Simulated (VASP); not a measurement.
# CdTe (F-43m) in VASP: further runs, part 2 of 2

VASP 6.6.1. Earlier steps stand in the parts before.

## 3. Single point, PBE+D3(BJ) (36.67 Å³/atom)

This run uses another cell than the first one, of 36.67 Å³/atom.

The input, INCAR:

```
PREC = Accurate ; ENCUT = 500
EDIFF = 1E-6 ; ISMEAR = 0
SIGMA = 0.02 ; LREAL = False
LASPH = True ; NELM = 120
ALGO = Normal ; ISIF = 2
LWAVE = False ; LCHARG = False
GGA = PE ; IVDW = 12
NBANDS = 16 ; GGA_COMPAT = False
```

The input, KPOINTS:

```
regular mesh
0
Gamma
  8 8 8
```

The input, POSCAR:

```
CdTe
1.0
    0.0000000000      3.3222056909      3.3222056909
    3.3222056909      0.0000000000      3.3222056909
    3.3222056909      3.3222056909      0.0000000000
Cd Te
1 1
Direct
    0.0000000000      0.0000000000      0.0000000000
    0.2500000000      0.2500000000      0.2500000000
```

Potentials or basis: VASP PAW PBE potentials, release 64 (Cd, Te).

Launch:

```console
cat potpaw_PBE.64/Cd/POTCAR potpaw_PBE.64/Te/POTCAR > POTCAR
mpirun -np 1 vasp_std > vasp.out
```

OUTCAR:

```text
PREC = Accurate
   ENCUT = 500
   EDIFF = 1E-6
   ISMEAR = 0
   LREAL = False
   LASPH = True
   NELM = 120
   ISIF = 2
   GGA = PE
   IVDW = 12
 IVDW          = 12

 ion  position               nearest neighbor table
   1  0.000  0.000  0.000-   2 2.88   2 2.88   2 2.88   2 2.88
   2  0.250  0.250  0.250-   1 2.88   1 2.88   1 2.88   1 2.88

  LATTYP: Found a face centered cubic cell.
 ALAT       =     6.6444113818

  Lattice vectors:

 A1 = (   0.0000000000,   3.3222056909,   3.3222056909)
 A2 = (   3.3222056909,   0.0000000000,   3.3222056909)
 A3 = (   3.3222056909,   3.3222056909,   0.0000000000)

Analysis of symmetry for initial positions (statically):
=====================================================================
 Subroutine PRICEL returns:
 Original cell was already a primitive cell.

 Routine SETGRP: Setting up the symmetry group for a
 face centered cubic supercell.

 Subroutine GETGRP returns: Found 24 space group operations
 (whereof 24 operations were pure point group operations)
 out of a pool of 48 trial point group operations.

The static configuration has the point symmetry T_d .

Analysis of symmetry for dynamics (positions and initial velocities):
[... 162 lines left out ...]
 val. band max:        1.6984794662   @ k =   0.0000   0.0000   0.0000
 cond. band min:       2.2465184213   @ k =   0.0000   0.0000   0.0000
 fundamental gap:      0.5480389551
 Fermi energy:         1.7984157117

 k-point     1 :       0.0000    0.0000    0.0000
  band No.  band energies     occupation
      1      -9.0761      2.00000
      2      -6.3584      2.00000
      3      -6.3584      2.00000
      4      -6.3584      2.00000
      5      -6.1493      2.00000
      6      -6.1493      2.00000
[... 433 lines left out ...]
      3      -6.2776      2.00000
      4      -6.1605      2.00000
      5      -6.1443      2.00000
      6      -5.7759      2.00000
[... 8 lines left out ...]
     15      11.6838      0.00000
     16      12.1065      0.00000

 [... further k-points ...]

------------------------ aborting loop because EDIFF is reached ----------------------------------------

 Edisp (eV)   -0.62612

 E8    (eV) :    -0.2798

  FORCE on cell =-STRESS in cart. coord.  units (eV):
  Direction    XX          YY          ZZ          XY          YZ          ZX
  --------------------------------------------------------------------------------------
  -------------------------------------------------------------------------------------
  Total      -0.87845    -0.87845    -0.87845     0.00000     0.00000    -0.00000
  in kB     -19.19195   -19.19195   -19.19195     0.00000     0.00000    -0.00000
  external pressure =      -19.19 kB  Pullay stress =        0.00 kB

 VOLUME and BASIS-vectors are now :
 -----------------------------------------------------------------------------
  energy-cutoff  :      500.00
  volume of cell :       73.33
      direct lattice vectors                 reciprocal lattice vectors
     0.000000000  3.322205691  3.322205691    -0.150502421  0.150502421  0.150502421
     3.322205691  0.000000000  3.322205691     0.150502421 -0.150502421  0.150502421
     3.322205691  3.322205691  0.000000000     0.150502421  0.150502421 -0.150502421

 POSITION                                       TOTAL-FORCE (eV/Angst)
 -----------------------------------------------------------------------------------
      0.00000      0.00000      0.00000        -0.000000     -0.000000     -0.000000
      1.66110      1.66110      1.66110         0.000000      0.000000      0.000000
 -----------------------------------------------------------------------------------
    total drift:                               -0.000000     -0.000000     -0.000000

  FREE ENERGIE OF THE ION-ELECTRON SYSTEM (eV)
  ---------------------------------------------------
  free  energy   TOTEN  =        -5.4376115049 eV

  energy  without entropy=       -5.4376115049  energy(sigma->0) =       -5.43761150
```

stdout:

```text
POSCAR found type information on POSCAR CdTe
 POSCAR found :  2 types and       2 ions
 scaLAPACK will be used
 LDA part: xc-table for (Slater+PW92), standard interpolation
 POSCAR, INCAR and KPOINTS ok, starting setup
 FFT: planning ... GRIDC
 FFT: planning ... GRID_SOFT
 FFT: planning ... GRID
 WAVECAR not read
 entering main loop
```

Wall time 22 s (1 thread of Intel Xeon 8481C, shared host); peak memory 0.22 GiB.

Results:

| Property | Result |
| --- | --- |
| Free energy | -5.4376 eV |
| Pressure | -1.9 GPa |
| Band gap on the k mesh | 0.55 eV |
| Dispersion energy per atom | -0.313 eV |

Caveat: semilocal functionals underestimate gaps, and a narrow one can read as zero; spin-orbit coupling is left out, which moves the levels of the heavy elements. PBE gaps usually lie below the measured ones, often by a third to a half.

## 4. Single point, PBE+D3(BJ)

This run uses another cell than the first one, of 32.92 Å³/atom.

The input, INCAR:

```
SYSTEM = CdTe
ALGO = Normal ; EDIFF = 1E-6
ENCUT = 500 ; GGA = PE
GGA_COMPAT = .False. ; ISIF = 2
ISMEAR = 0 ; IVDW = 12
LASPH = .True. ; LCHARG = .True.
LELF = .True. ; LREAL = .False.
LVHAR = .True. ; LWAVE = .False.
NBANDS = 16 ; NELM = 120
PREC = Accurate ; SIGMA = 0.1
```

The input, KPOINTS:

```
k-points
0
Gamma
  6 6 6
  0 0 0
```

The input, POSCAR:

```
CdTe
1.0
    0.0000000000      3.2050000000      3.2050000000
    3.2050000000      0.0000000000      3.2050000000
    3.2050000000      3.2050000000      0.0000000000
Cd Te
1 1
Direct
    0.0000000000      0.0000000000      0.0000000000
    0.2500000000      0.2500000000      0.2500000000
```

Launch:

```console
cat potpaw_PBE.64/Cd/POTCAR potpaw_PBE.64/Te/POTCAR > POTCAR
mpirun -np 1 vasp_std > vasp.out
```

It took 25 s on 1 thread of AMD EPYC (Zen 3), shared host; peak memory 0.18 GiB.

The run converged. Its results:

```
Free energy                : -5.4317 eV
Pressure                   : 2.4 GPa
Band gap on the k mesh     : 0.87 eV
Dispersion energy per atom : -0.355 eV
```

Levels at points of the mesh, in eV from the valence-band top:
| k point | band 6 | band 7 | band 8 | band 9 | band 10 | band 11 | band 12 | band 13 |
| --- | --- | --- | --- | --- | --- | --- | --- | --- |
| (0.00, 0.00, 0.00) | -8.13 | 0.00 | 0.00 | 0.00 | 0.87 | 4.57 | 4.57 | 4.57 |
| (0.50, 0.00, 0.00) | -7.74 | -4.62 | -0.83 | -0.83 | 1.85 | 5.17 | 5.17 | 7.10 |
| (0.50, 0.50, 0.00) | -7.59 | -4.47 | -1.98 | -1.98 | 2.53 | 2.66 | 9.03 | 9.30 |

Caveat: spin-orbit coupling is left out, which moves the levels of the heavy elements.

## 5. Single point, PBE+D3(BJ)

This run uses another cell than the first one, of 34.59 Å³/atom.

The input, INCAR:

```
ALGO = Normal
EDIFF = 1E-6
ENCUT = 500
GGA = PE
GGA_COMPAT = F
ISIF = 2
ISMEAR = 0
IVDW = 12
LASPH = T
LCHARG = F
LREAL = F
LWAVE = F
NBANDS = 16
NELM = 120
PREC = Accurate
SIGMA = 0.02
```

The input, KPOINTS:

```
k-points
0
Gamma
  8 8 8
```

The input, POSCAR:

```
CdTe
1.0
    0.0000000000      3.2583012079      3.2583012079
    3.2583012079      0.0000000000      3.2583012079
    3.2583012079      3.2583012079      0.0000000000
Cd Te
1 1
Direct
    0.0000000000      0.0000000000      0.0000000000
    0.2500000000      0.2500000000      0.2500000000
```

Launch:

```console
cat potpaw_PBE.64/Cd/POTCAR potpaw_PBE.64/Te/POTCAR > POTCAR
mpirun -np 1 vasp_std > vasp.out
```

Run time: 28 s. Hardware: 1 thread of Intel Xeon 8481C, shared host; peak memory 0.22 GiB.

The run converged. Its results:

```
Free energy                : -5.4624 eV
Pressure                   : 0.1 GPa
Band gap on the k mesh     : 0.72 eV
Dispersion energy per atom : -0.335 eV
```

Levels at points of the mesh, in eV from the valence-band top:
```tsv
k point	band 6	band 7	band 8	band 9	band 10	band 11	band 12	band 13
(0.00, 0.00, 0.00)	-7.98	0.00	0.00	0.00	0.72	4.61	4.61	4.61
(0.50, 0.00, 0.00)	-7.64	-4.33	-0.75	-0.75	1.80	5.20	5.20	7.07
(0.50, 0.50, 0.00)	-7.51	-4.23	-1.81	-1.81	2.64	2.67	8.75	9.05
```

Caveat: semilocal functionals underestimate gaps, and a narrow one can read as zero; spin-orbit coupling is left out, which moves the levels of the heavy elements.

## 6. Single point, PBE+D3(BJ) (35.63 Å³/atom)

This run uses another cell than the first one, of 35.63 Å³/atom.

The input, INCAR:

```
ALGO     = Normal         # electronic algorithm
EDIFF    = 1E-6           # SCF threshold, eV
ENCUT    = 500            # plane-wave cutoff, eV
GGA      = PE             # functional
GGA_COMPAT= F            
ISIF     = 2              # what is computed and relaxed
ISMEAR   = 0              # smearing method
IVDW     = 12             # dispersion correction
LASPH    = T              # aspherical terms in the spheres
LCHARG   = T              # write CHGCAR
LELF     = T              # ELF
LREAL    = F              # projectors in reciprocal space
LVHAR    = T            
LWAVE    = F              # write WAVECAR
NBANDS   = 16             # bands
NELM     = 120            # most SCF steps
PREC     = Accurate       # precision mode
SIGMA    = 0.02           # smearing width, eV
```

KPOINTS is that of step 5.

The input, POSCAR:

```
CdTe
1.0
    0.0000000000      3.2905637141      3.2905637141
    3.2905637141      0.0000000000      3.2905637141
    3.2905637141      3.2905637141      0.0000000000
Cd Te
1 1
Direct
    0.0000000000      0.0000000000      0.0000000000
    0.2500000000      0.2500000000      0.2500000000
```

Potentials or basis: VASP PAW PBE potentials, release 64 (Cd, Te).

Launch:

```console
cat potpaw_PBE.64/Cd/POTCAR potpaw_PBE.64/Te/POTCAR > POTCAR
mpirun -np 1 vasp_std > vasp.out
```

Run time: 23 s. Hardware: 1 thread of Intel Xeon (Emerald Rapids), shared host; peak memory 0.22 GiB.

The run converged. Its results:

```yaml
Free_energy: -5.4567 eV
Pressure: -1.0 GPa
Band_gap_on_the_k_mesh: 0.63 eV
Dispersion_energy_per_atom: -0.324 eV
```

Levels at points of the mesh, in eV from the valence-band top:
```csv
k point,band 6,band 7,band 8,band 9,band 10,band 11,band 12,band 13
"(0.00, 0.00, 0.00)",-7.91,0.00,0.00,0.00,0.63,4.63,4.63,4.63
"(0.50, 0.00, 0.00)",-7.59,-4.17,-0.71,-0.71,1.77,5.20,5.20,7.03
"(0.50, 0.50, 0.00)",-7.47,-4.09,-1.71,-1.71,2.67,2.71,8.60,8.90
```

Caveat: semilocal functionals underestimate gaps, and a narrow one can read as zero; spin-orbit coupling is left out, which moves the levels of the heavy elements.

## 7. Summary

| cell | k mesh | smearing | gap on the mesh (eV) | pressure (GPa) |
| --- | --- | --- | --- | --- |
| a = 4.742 Å, angles 60.0°, 2 atoms | 8 × 8 × 8 | gaussian 0.02 eV | 0.47 | -2.7 |
| a = 4.698 Å, angles 60.0°, 2 atoms | 8 × 8 × 8 | gaussian 0.02 eV | 0.55 | -1.9 |
| a = 4.533 Å, angles 60.0°, 2 atoms | 6 × 6 × 6 | gaussian 0.1 eV | 0.87 | 2.4 |
| a = 4.608 Å, angles 60.0°, 2 atoms | 8 × 8 × 8 | gaussian 0.02 eV | 0.72 | 0.1 |
| a = 4.654 Å, angles 60.0°, 2 atoms | 8 × 8 × 8 | gaussian 0.02 eV | 0.63 | -1.0 |

Alike in all rows: task single point; level PBE+D3(BJ); potentials or basis VASP PAW PBE potentials, release 64 (Cd, Te); no spin polarisation; cutoff (eV) 500.

Caveats: spin-orbit coupling is left out, which moves the levels of the heavy elements; semilocal functionals underestimate gaps, and a narrow one can read as zero (at least some runs).

Absolute energies hang on the potentials; compare differences alone.

## 8. Against experiment

Step 5. Against the measured gap of CdTe, 1.607 eV (0 K; a printed reference work, data compilation), the calculated 0.72 eV is off by -0.89 eV. Spin-orbit coupling on Cd, Te is left out. The value is that of PBE+D3(BJ), without temperature or zero-point motion. Semilocal functionals fall short of measured gaps as a rule.

Step 6. A measured gap of CdTe is 1.607 eV (0 K; a printed reference work, data compilation); the calculated 0.63 eV misses it by -0.97 eV. Spin-orbit coupling on Cd, Te is left out. The value is that of PBE+D3(BJ), without temperature or zero-point motion. Semilocal functionals fall short of measured gaps as a rule.
